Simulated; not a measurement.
**Hf2C(OH)2 MXene bilayer (AB) in a perpendicular field**

What dipole does a perpendicular field induce in the Hf2C(OH)2 MXene bilayer (AB)? A positive field points along +c.

Method: plane-wave DFT, PBE-D3(BJ), built-in PAW.

**1. Starting point**

The cell holds 14 atoms: 4 H, 4 O, 4 Hf and 2 C. Its edges and angles: a = 3.289 Å, b = 3.289 Å, c = 63.226 Å, α = 90.0°, β = 90.0°, γ = 120.0°. Regions: layer 1: Hf2C(OH)2 MXene, 7 atoms (2 H, 2 O, 2 Hf and 1 C); layer 2: Hf2C(OH)2 MXene, 7 atoms (2 H, 2 O, 2 Hf and 1 C). Vacuum lies along c.

**2. Relaxing the slab**

The starting cell is a guess, so the in-plane lattice and the atoms are relaxed first, with the slab cut off from its images along the normal.

Input file input.yaml:

```yaml
crystal:
  lattice:
    - [3.289, 0.0, 0.0]
    - [-1.6445, 2.848357553, 0.0]
    - [0.0, 0.0, 63.2258935889]
  atoms:
    - { symbol: H, position: [0.3333333333, 0.6666666667, 0.3724739765] }
    - { symbol: O, position: [0.3333333333, 0.6666666667, 0.3879739551] }
    - { symbol: Hf, position: [0.6666666667, 0.3333333333, 0.4066169755] }
    - { symbol: C, position: [0.0, 0.0, 0.427142613] }
    - { symbol: Hf, position: [0.3333333333, 0.6666666667, 0.4476682505] }
    - { symbol: O, position: [0.6666666667, 0.3333333333, 0.4663112709] }
    - { symbol: H, position: [0.6666666667, 0.3333333333, 0.4818112495] }
    - { symbol: H, position: [0.6666666667, 0.3333333333, 0.5181887505] }
    - { symbol: O, position: [0.6666666667, 0.3333333333, 0.5336887291] }
    - { symbol: Hf, position: [0.0, 0.0, 0.5523317495] }
    - { symbol: C, position: [0.3333333333, 0.6666666667, 0.572857387] }
    - { symbol: Hf, position: [0.6666666667, 0.3333333333, 0.5933830245] }
    - { symbol: O, position: [0.0, 0.0, 0.6120260449] }
    - { symbol: H, position: [0.0, 0.0, 0.6275260235] }
  periodic: [true, true, false]
kpoints:
  mp_grid: { grid: [12, 12, 1] }
hamiltonian:
  xc: pbe
  dispersion: d3bj
scf:
  occupations: { method: fermi_dirac, width: 0.05 }
  convergence: { dr2_threshold: 1.0e-09 }
relax:
  f_tol: 0.004
  max_steps: 90
  cell: {}
output:
  write_potential: true
  write_density: true
  volumetric_format: npy
```

Started as:

```console
dft run input.yaml --threads 4 --pin off --max-ram 6144MiB --backend cpu --events-out ev --progress --plain --runs-dir out
```

Numbers of over 12 decimals in the logs are rounded to 6 here.

What it wrote:

```text
Warning: relax.cell: scf.convergence.dr2_threshold = 1e-9 eV is looser than the 2.05109477649e-10 eV advised for a relaxation that steers and ends on the stress (1e-10 eV for each atom of the cell: 14, times the square of relax.cell.stress_2d_tol = 0.05 N/m over 26.1 Å (the atoms' height at the walk's start and 5 Å past either face), 1.914e-2 GPa, over a crystal's default 0.05). What an SCF threshold leaves in a stress goes as its square root, and in the free energy as the threshold itself, and one threshold admits the most on a small cell: [figures from the program's tests cut] Set scf.convergence.dr2_threshold to 2.05109477649e-10 eV or tighter. [rest of the remark cut]
Engine: dft, x86_64-unknown-linux-gnu
Pseudopotentials: kind: paw
Pseudopotential: H, paw, valence charge 1, recommended cutoff 420 eV (normal), H.paw
Pseudopotential: O, paw, valence charge 6, recommended cutoff 420 eV (normal), O.paw
Pseudopotential: Hf, paw, valence charge 26, recommended cutoff 420 eV (normal), Hf.paw
Pseudopotential: C, paw, valence charge 4, recommended cutoff 420 eV (normal), C.paw
Functional definition: PBE
  parameter kappa = 0.804
  parameter beta = 0.066725
  exchange = pbe_x(kappa = kappa, mu = beta*pi^2/3)
  correlation = pbe_c(beta = beta)
Crystal: 14 atoms, lattice volume = 592.316 Å³
Basis set: ecut = 420 eV, 11779 PW (Γ), exchange–correlation on 48×48×864 points (8 copies of the dense FFT grid, shifted against one another)
Bands: 84, of which v1, the nominal top of the filled ones, is band 70 counted from 1 (69 counted from 0)
Symmetry: 12 space group operations
Space group: P-3m1 (ITA 164), of the structure as read, at distance tolerance 8.4e-5 Å
k-points: 19 of 144
Non-local potential: H, projectors of the file, l = 0: 2, l = 1: 1
Non-local potential: O, projectors of the file, l = 0: 2, l = 1: 2, l = 2: 1
Non-local potential: Hf, projectors of the file, l = 0: 3, l = 1: 2, l = 2: 2, l = 3: 3
Non-local potential: C, projectors of the file, l = 0: 2, l = 1: 2, l = 2: 1
PAW form: soft (Blöchl's): semilocal exchange-correlation on the pseudo side does not see the compensation charge
PAW one-centre angular grid: H, 110 points (default); XC on 64 Gauss nodes
PAW one-centre angular grid: O, 110 points (default); XC on 64 Gauss nodes
PAW one-centre angular grid: Hf, 590 points (default); XC on 64 Gauss nodes
PAW one-centre angular grid: C, 110 points (default); XC on 64 Gauss nodes
Initial density: superposition of atomic densities (neutral atoms: chi_scale 0, normalization atom), corrected by the library's trained network
Initial wavefunctions: pseudopotential atomic-orbital guess
Functional: x = pbe(κ = 0.804, μ = 0.219515), c = pbe(β = 0.066725)
SCF iter   1: F=—  HF=-65731.947006 eV  |F-HF|=—  |Δ(HF+E_count)|=         —  Δρ=4.51e-3  dr2=9.10e-1  ethr=1.77e-3  ⟨swp⟩=11.5  Hψ=9292  notcnv=0  defer=35
preconditioner: auto → LDOS  [insulator: Δε(μ)=0.195 eV  Ē_g=17.023 eV  σ=0.050 eV  W_gap=0.72  n_scr=42 (ndim 8)  ℏωp=17.5 eV  f_vac=0.723  D(μ)=1.47/eV (n_scr^D=12)  ε∞_Penn≈2.1  β→1.0]
SCF iter   2: F=—  HF=-65731.878886 eV  |F-HF|=—  |Δ(HF+E_count)|=   6.81e-2  Δρ=5.46e-3  dr2=5.76e-1  ethr=6.50e-4  ⟨swp⟩=4.3  Hψ=2978  notcnv=0  defer=108
SCF iter   3: F=—  HF=-65731.815139 eV  |F-HF|=—  |Δ(HF+E_count)|=   6.37e-2  Δρ=1.80e-3  dr2=9.69e-2  ethr=4.11e-4  ⟨swp⟩=3.6  Hψ=2540  notcnv=0  defer=108
SCF iter   4: F=—  HF=-65731.803924 eV  |F-HF|=—  |Δ(HF+E_count)|=   1.12e-2  Δρ=8.15e-4  dr2=1.63e-2  ethr=6.92e-5  ⟨swp⟩=3.4  Hψ=2787  notcnv=0  defer=98
SCF iter   5: F=—  HF=-65731.802484 eV  |F-HF|=—  |Δ(HF+E_count)|=   1.44e-3  Δρ=2.99e-4  dr2=1.65e-3  ethr=1.17e-5  ⟨swp⟩=2.9  Hψ=2420  notcnv=0  defer=98
SCF iter   6: F=—  HF=-65731.803104 eV  |F-HF|=—  |Δ(HF+E_count)|=   6.20e-4  Δρ=2.87e-4  dr2=2.24e-3  ethr=1.18e-6  ⟨swp⟩=3.2  Hψ=3476  notcnv=0  defer=98
SCF iter   7: F=—  HF=-65731.802897 eV  |F-HF|=—  |Δ(HF+E_count)|=   2.07e-4  Δρ=5.26e-5  dr2=1.75e-4  ethr=1.18e-6  ⟨swp⟩=2.9  Hψ=2960  notcnv=0  defer=98
SCF iter   8: F=—  HF=-65731.802947 eV  |F-HF|=—  |Δ(HF+E_count)|=   5.03e-5  Δρ=4.87e-5  dr2=1.05e-4  ethr=1.25e-7  ⟨swp⟩=3.8  Hψ=3634  notcnv=0  defer=98
SCF iter   9: F=—  HF=-65731.802947 eV  |F-HF|=—  |Δ(HF+E_count)|=   6.43e-7  Δρ=2.40e-5  dr2=1.69e-5  ethr=7.52e-8  ⟨swp⟩=2.6  Hψ=2685  notcnv=0  defer=98
SCF iter  10: F=—  HF=-65731.802986 eV  |F-HF|=—  |Δ(HF+E_count)|=   3.88e-5  Δρ=8.95e-6  dr2=8.89e-7  ethr=1.21e-8  ⟨swp⟩=3.3  Hψ=3431  notcnv=0  defer=98
SCF iter  11: F=—  HF=-65731.802983 eV  |F-HF|=—  |Δ(HF+E_count)|=   2.23e-6  Δρ=2.85e-6  dr2=3.85e-7  ethr=6.35e-10  ⟨swp⟩=3.4  Hψ=3749  notcnv=0  defer=98
SCF iter  12: F=—  HF=-65731.802983 eV  |F-HF|=—  |Δ(HF+E_count)|=   9.90e-8  Δρ=1.36e-6  dr2=1.02e-7  ethr=2.75e-10  ⟨swp⟩=2.6  Hψ=2120  notcnv=0  defer=98
SCF iter  13: F=—  HF=-65731.802983 eV  |F-HF|=—  |Δ(HF+E_count)|=   4.37e-8  Δρ=5.40e-7  dr2=1.32e-8  ethr=7.29e-11  ⟨swp⟩=3.3  Hψ=2556  notcnv=0  defer=98
SCF iter  14: F=—  HF=-65731.802983 eV  |F-HF|=—  |Δ(HF+E_count)|=   2.40e-9  Δρ=3.58e-7  dr2=1.60e-9  ethr=9.46e-12  ⟨swp⟩=3.1  Hψ=2853  notcnv=0  defer=98
SCF iter  15: F=-65731.802983 eV  HF=-65731.802983 eV  |F-HF|=4.66e-10  |Δ(HF+E_count)|=   2.11e-9  Δρ=1.54e-7  dr2=1.73e-10  ethr=1.00e-12  ⟨swp⟩=12.3  Hψ=13802  notcnv=0
SCF 1 converged in 15 iterations: F = -65731.802983 eV  dr2 = 1.73e-10
  greatest PAW one-centre occupation: 0.998 electrons in one spin orbital (limit 2), on the Hf atom at site 9 (counted from 0), in its partial waves of l = 0
relax step   1: F+E_penalty+E_count = -65731.80298342 eV  Δ(F+E_penalty+E_count) = +0.000e0 eV  max|allowed force component| = 3.011e0 eV/Å  Δτ_max = 0.0000 Å  P = -2.531 N/m  Ω = 592.316 Å³  fix = [c, alpha, beta]  reactions: c -0.000 N/m  (15 SCF iters, accepted)
Crystal: 14 atoms, lattice volume = 583.223 Å³
Basis set: ecut = 420 eV, 11623 PW (Γ), exchange–correlation on 48×48×864 points (8 copies of the dense FFT grid, shifted against one another)
Initial density: handed on by an earlier stage of this run
Initial wavefunctions: those handed on with the density
iter 1 solved again at ethr=1.53e-3 eV; its pass at ethr=3.10e-3 eV (dr2=2.14e0 eV) is discarded
SCF iter   1: F=—  HF=-65732.242051 eV  |F-HF|=—  |Δ(HF+E_count)|=         —  Δρ=1.13e-2  dr2=2.17e0  ethr=1.53e-3  ⟨swp⟩=3.0  Hψ=9978  notcnv=0  defer=1
preconditioner: auto → LDOS  [metal: Δε(μ)=0.115 eV  Ē_g=17.283 eV  σ=0.050 eV  W_gap=0.47  n_scr=42 (ndim 8)  ℏωp=17.7 eV  f_vac=0.723  D(μ)=1.12/eV (n_scr^D=10)  β→1.0]
[...]
relax step   9: F+E_penalty+E_count = -65732.47063455 eV  Δ(F+E_penalty+E_count) = -7.140e-5 eV  max|allowed force component| = 2.127e-3 eV/Å  Δτ_max = 0.0075 Å  P = +0.008 N/m  Ω = 582.555 Å³  energy of the carried Pulay correction = +8.567e-3 eV  fix = [c, alpha, beta]  reactions: c +0.000 N/m  (10 SCF iters, accepted)
relax step  10: F+E_penalty+E_count = -65732.46295262 eV  Δ(F+E_penalty+E_count) = +7.682e-3 eV  max|allowed force component| = 2.132e-3 eV/Å  Δτ_max = 0.0000 Å  P = -0.144 N/m  Ω = 582.555 Å³  fix = [c, alpha, beta]  reactions: c -0.000 N/m  stress off target by 1.44e-1 N/m on what of the cell is left free  SCF on the basis re-selected at this cell (its energy is not comparable with the rows above)  (6 SCF iters)
relax step  11: F+E_penalty+E_count = -65732.46336655 eV  Δ(F+E_penalty+E_count) = -4.139e-4 eV  max|allowed force component| = 6.803e-3 eV/Å  Δτ_max = 0.0015 Å  P = +0.007 N/m  Ω = 582.111 Å³  energy of the carried Pulay correction = +3.919e-4 eV  fix = [c, alpha, beta]  reactions: c +0.000 N/m  (8 SCF iters, accepted)
relax step  12: F+E_penalty+E_count = -65732.46331415 eV  Δ(F+E_penalty+E_count) = +5.240e-5 eV  max|allowed force component| = 9.940e-4 eV/Å  Δτ_max = 0.0014 Å  P = +0.008 N/m  Ω = 582.176 Å³  energy of the carried Pulay correction = +3.343e-4 eV  fix = [c, alpha, beta]  reactions: c +0.000 N/m  (8 SCF iters, accepted)
iter 1 solved again at ethr=2.49e-7 eV; its pass at ethr=3.10e-3 eV (dr2=3.48e-4 eV) is discarded
SCF iter   1: F=—  HF=-65732.462972 eV  |F-HF|=—  |Δ(HF+E_count)|=         —  Δρ=2.74e-6  dr2=9.76e-9  ethr=2.49e-7  ⟨swp⟩=6.5  Hψ=16732  notcnv=0
eigensolver tolerance schedule: the retry pair's looser diagonalisation over-reported the residual by 35660.30 of it (diagonalisation noise at an unbounded share of the residual, at the tolerance the schedule requests for it); recorded, not acted on — ethr = c·dr2/N_el stays at c = 1.0e-1
preconditioner: auto → LDOS  [metal: Δε(μ)=0.041 eV  Ē_g=17.138 eV  σ=0.050 eV  W_gap=0.20  n_scr=42 (ndim 8)  ℏωp=17.7 eV  f_vac=0.719  D(μ)=4.73/eV (n_scr^D=24)  β→1.0]
SCF iter   2: F=—  HF=-65732.462983 eV  |F-HF|=—  |Δ(HF+E_count)|=   1.14e-5  Δρ=1.85e-6  dr2=1.43e-8  ethr=6.97e-12  ⟨swp⟩=7.1  Hψ=8319  notcnv=0
SCF iter   3: F=—  HF=-65732.462983 eV  |F-HF|=—  |Δ(HF+E_count)|=   7.13e-9  Δρ=5.70e-7  dr2=1.57e-9  ethr=6.97e-12  ⟨swp⟩=2.9  Hψ=3138  notcnv=0
SCF iter   4: F=-65732.462983 eV  HF=-65732.462983 eV  |F-HF|=8.73e-11  |Δ(HF+E_count)|=  7.28e-11  Δρ=2.08e-7  dr2=1.87e-10  ethr=1.00e-12  ⟨swp⟩=20.6  Hψ=17298  notcnv=0
SCF 13 converged in 4 iterations: F = -65732.462983 eV  dr2 = 1.87e-10
relax step  13: F+E_penalty+E_count = -65732.46298346 eV  Δ(F+E_penalty+E_count) = +3.307e-4 eV  max|allowed force component| = 1.014e-3 eV/Å  Δτ_max = 0.0000 Å  P = +0.005 N/m  Ω = 582.176 Å³  fix = [c, alpha, beta]  reactions: c +0.000 N/m  stress off target by 4.84e-3 N/m on what of the cell is left free  SCF on the basis re-selected at this cell (its energy is not comparable with the rows above)  (4 SCF iters)
basis re-selected at this cell: Δ(F+E_penalty+E_count) = +3.307e-4 eV, ΔP = -0.003 N/m vs the last step (what re-selecting the basis moved, of the pressure what is left beyond the Pulay correction that the steps carried, after the strain that the cell walked since its last selection, with what the two solves' SCF thresholds leave and, on support functions, any second-order correction that the steps lacked; it is no m [...]
WARN: The output density's exchange-correlation potential varies sharply where the density is thin. Do not read a vacuum level from v_tot or v_xc, or from such a field of the output density. On a cell that repeats whose density bears no net charge and no dipole along the vacuum's axis use v_es (v_loc + v_h of the components); under efield.dipole_correction with no amplitude use v_es + v_field, which holds any externa [...]
SCF converged after 4 iterations
Free energy (F): -65732.462983 eV
Harris-Foulkes:  -65732.462983 eV  (|F-HF|=8.73e-11)
Internal energy: -65732.425717 eV  (E = F + TS)
E sigma→0 (E₀):  -65732.444350 eV
Entropy (-TS):   -0.037266 eV (-2.662 meV/atom)
Fermi energy:    -2.378499 eV
--- Per-component energies (eV) ---
  E_band       = -2740.412876
  E_kinetic    = 2634.198071
  E_local      = -1968324.057250  (includes V_loc(G=0)·N_el)
  E_nonlocal   = -4722.561611
  E_hartree    = 981873.509154
  E_xc         = -1628.827187
  E_vxc        = -1609.406300  (∫ρ·V_xc dr)
  E_paw        = -28543.828479  (= ΣΔE_a)
  E_vpaw       = 5534.382304  (= ΣTr[D̂ρ^β])
  E_aug_tail   = 0.005159  (compensation charges beyond the density's cutoff)
  E_ewald      = 952981.385288
  E_disp       = -2.248862  (pairwise vdW)
  E_smearing   = -0.037266  (= −TS)
  E_closure    = 0.000000  (closes the sum)
  Σ components = -65732.462983   (vs F -65732.462983, Δ=0.00e0)
--- Forces (eV/Å), atoms counted from 1 ---
  atom   1  H     -0.00000000    -0.00000000    -0.00101411
  atom   2  O      0.00000000    -0.00000000     0.00012876
  atom   3  Hf    -0.00000000     0.00000000     0.00015322
  atom   4  C      0.00000000    -0.00000000     0.00046114
  atom   5  Hf     0.00000000    -0.00000000    -0.00043768
  atom   6  O      0.00000000     0.00000000     0.00054948
  atom   7  H     -0.00000000     0.00000000     0.00023104
  atom   8  H     -0.00000000    -0.00000000    -0.00023104
  atom   9  O      0.00000000    -0.00000000    -0.00054948
  atom  10  Hf     0.00000000     0.00000000     0.00043768
  atom  11  C     -0.00000000     0.00000000    -0.00046114
  atom  12  Hf    -0.00000000    -0.00000000    -0.00015322
  atom  13  O      0.00000000     0.00000000    -0.00012876
  atom  14  H     -0.00000000     0.00000000     0.00101411
  max |Σ_I F_I| component: 3.41e-17 eV/Å
--- 2D stress c σ (N/m, compression-positive) ---
        0.004842       0.000000      -0.000000
        0.000000       0.004842       0.000000
       -0.000000       0.000000       0.000000
  P = ½ c Tr σ = 0.0048 N/m
--- Band table (eV; the first three rows and the last of 19) ---
  k-point 0: bands = [... 66 lower, -5.2549, -5.2549, -3.0642, -2.6079, -2.5790, -1.9862, -1.9704, -1.9628, ... 10 higher]
  k-point 1: bands = [... 66 lower, -5.3256, -5.3248, -2.9507, -2.4972, -2.4834, -2.3067, -2.3046, -1.8218, ... 10 higher]
  k-point 2: bands = [... 66 lower, -5.4616, -5.4609, -3.0019, -2.9653, -2.6448, -2.1933, -2.1917, -1.4314, ... 10 higher]
  k-point 18: bands = [... 66 lower, -6.0646, -6.0646, -1.4080, -1.4080, -1.1181, -1.0731, -1.0731, -0.9531, ... 10 higher]
  the weakly bound empty levels are not read free of the cell's end (no_gap_told)
--- Relaxed structure (11 steps of the walk, 11 accepted, 2 SCFs on fresh bases) ---
  F+E_penalty+E_count = -65732.46298346 eV   max|allowed force component| = 1.014e-3 eV/Å   (the final SCF, on the basis selected at the relaxed cell)
  cell:  # Å, volume = 582.1761 Å³
    - [3.260727, 0, 0]
    - [-1.630363, 2.823872, 0]
    - [0, 0, 63.2258935889]
  atoms:
    - { symbol: H, position: [0.333333, 0.666667, 0.368874] }
    - { symbol: O, position: [0.333333, 0.666667, 0.384308] }
    - { symbol: Hf, position: [0.666667, 0.333333, 0.405633] }
    - { symbol: C, position: [-4.446859309210439e-17, -1.7182023000305082e-17, 0.424882] }
    - { symbol: Hf, position: [0.333333, 0.666667, 0.444307] }
    - { symbol: O, position: [0.666667, 0.333333, 0.465143] }
    - { symbol: H, position: [0.666667, 0.333333, 0.480712] }
    - { symbol: H, position: [0.666667, 0.333333, 0.519288] }
    - { symbol: O, position: [0.666667, 0.333333, 0.534857] }
    - { symbol: Hf, position: [-4.046920966346646e-17, -1.7182023000305125e-17, 0.555693] }
    - { symbol: C, position: [0.333333, 0.666667, 0.575118] }
    - { symbol: Hf, position: [0.666667, 0.333333, 0.594367] }
    - { symbol: O, position: [-4.025252982556762e-17, -1.718202300030509e-17, 0.615692] }
    - { symbol: H, position: [-4.02999063886853e-17, -1.71820230003051e-17, 0.631126] }
```

Run time: 2.6 min. Hardware: 4 threads of Intel Xeon Platinum 8559C (Emerald Rapids), shared host; peak memory 1.9 GiB.

Step by step:

```
step  energy less that of the first step (eV)  largest force component (eV/Å)  volume (Å³)
   1                                   0.0000                          3.0110       592.32
   2                                  -0.0713                          2.9868       583.22
   3                                  -0.6157                          0.3129       573.53
   4                                  -0.6176                          1.5032       582.09
   5                                  -0.6659                          0.1411       582.75
   6                                  -0.6676                          0.0171       582.46
   7                                  -0.6675                          0.0100       582.57
   8                                  -0.6676                          0.0076       582.61
   9                                  -0.6677                          0.0021       582.55
 10*                                  -0.6600                          0.0021       582.55
  11                                  -0.6604                          0.0068       582.11
  12                                  -0.6603                          0.0010       582.18
 13*                                  -0.6600                          0.0010       582.18
```

Relaxation steps marked * repeat the geometry before them on a plane-wave basis chosen anew for their cell, so energy and pressure can jump there.

Forces are held to the 12 operations that the run works with; a distortion that breaks them can't arise in this run.

```
cell as run  before  after  change
      a (Å)   3.289  3.261  -0.9 %
      b (Å)   3.289  3.261  -0.9 %
```

The atoms that moved most (Å, along periodic axes as changes of fractional coordinates times the final cell, across vacuum about the mean position):

```
atom     dx     dy      dz  length
  O2  0.000  0.000  -0.232   0.232
 O13  0.000  0.000   0.232   0.232
 H14  0.000  0.000   0.228   0.228
  H1  0.000  0.000  -0.228   0.228
 Hf5  0.000  0.000  -0.213   0.213
Hf10  0.000  0.000   0.213   0.213
  C4  0.000  0.000  -0.143   0.143
 C11  0.000  0.000   0.143   0.143
```

This step gave:

* energy at zero smearing: -65732.4444 eV

The lattice constant a goes from 3.289 to 3.261 Å.

(Continued in part 2 of 3.)

[Logs are printed without paths, hosts, clocks, repeated set-up lines and the standing remarks that a program may print on its own settings, such as how far it seeks lower states.]

[Hosts, paths, dates, database ids (printed as entryN), source tags and the programs' standing remarks are cut or masked in the printed files.]

[Maps of the electrostatic potential energy from the program leave out the sawtooth potential of an applied field or a dipole correction, so their vacuum need not be flat; planar profiles and work functions include it.]
